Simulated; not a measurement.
Computed with an electronic-structure code, DFT PBE, scalar-relativistic, plane waves, PAW. Settings: cutoff 420 eV, Γ-centred meshes spaced at most about 0.3 Å⁻¹, and about 0.25 Å⁻¹ or finer for metals (2π included), Gaussian smearing. No spin polarisation.

These are static total energies at zero pressure.

Compare these two cells of Y2F3, each relaxed at this level.

1.

```xyz
10
Lattice="6.3237 0.0000 0.0000 -3.1618 5.4765 0.0000 0.0000 0.0000 5.5328" Properties=species:S:1:pos:R:3 pbc="T T T"
Y     3.1618    1.8255    1.3832
Y     0.0000    3.6510    4.1496
Y     0.0000    0.0000    1.3832
Y     0.0000    0.0000    4.1496
F     3.1618    0.0000    0.0000
F     1.5809    2.7382    0.0000
F    -1.5809    2.7382    0.0000
F     3.1618    0.0000    2.7664
F     1.5809    2.7382    2.7664
F    -1.5809    2.7382    2.7664
```

2.

```xyz
10
Lattice="5.5096 0.0000 0.0000 0.0000 5.5096 0.0000 0.0000 0.0000 5.5096" Properties=species:S:1:pos:R:3 pbc="T T T"
Y     4.1322    4.1322    4.1322
Y     4.1322    1.3774    1.3774
Y     1.3774    1.3774    4.1322
Y     1.3774    4.1322    1.3774
F     0.0000    2.7548    2.7548
F     2.7548    2.7548    0.0000
F     0.0000    2.7548    0.0000
F     2.7548    0.0000    2.7548
F     2.7548    0.0000    0.0000
F     0.0000    0.0000    2.7548
```

Question: Which would you expect to be lower, and how large is the difference?

Answer: Cell 2 is lower, by 0.56 eV/atom. Cell 1 has space group P6_3/mmc (No. 194), 19.2 Å³/atom and no gap on its mesh; cell 2 has space group Pn-3m (No. 224), 16.7 Å³/atom and no gap. Counting F atoms around Y (those within 1.25 times the shortest such distance or 1.15 times the sum of covalent radii, 1.27 where that leaves under three; the shortest distance is added where it exceeds 1.18 times the sum of covalent radii; a slash parts the counts of unlike sites), cell 1 has Y 6/12 from 3.5 Å and cell 2 has Y 6. The denser one is the lower, and pressure would at first widen the difference. In cell 1, Y on its first site has 6 F at 2.29 Å; around Y on its second site lie 2 Y at 2.77 Å; around F lie 2 Y at 2.29 Å. In cell 2, around Y lie 6 F at 2.39 Å; around F lie 4 Y at 2.39 Å and 4 F at 2.75 Å. Both come from invented guesses. The lowest form computed isn't among them: it has space group P4_2/mcm (No. 132), 16.4 Å³/atom and lies 74 meV/atom below the best shown.

Cells relaxed within their symmetry can be saddle points. Some structure types and database cells were kept out of the candidates from the start, so a known form may be missing.
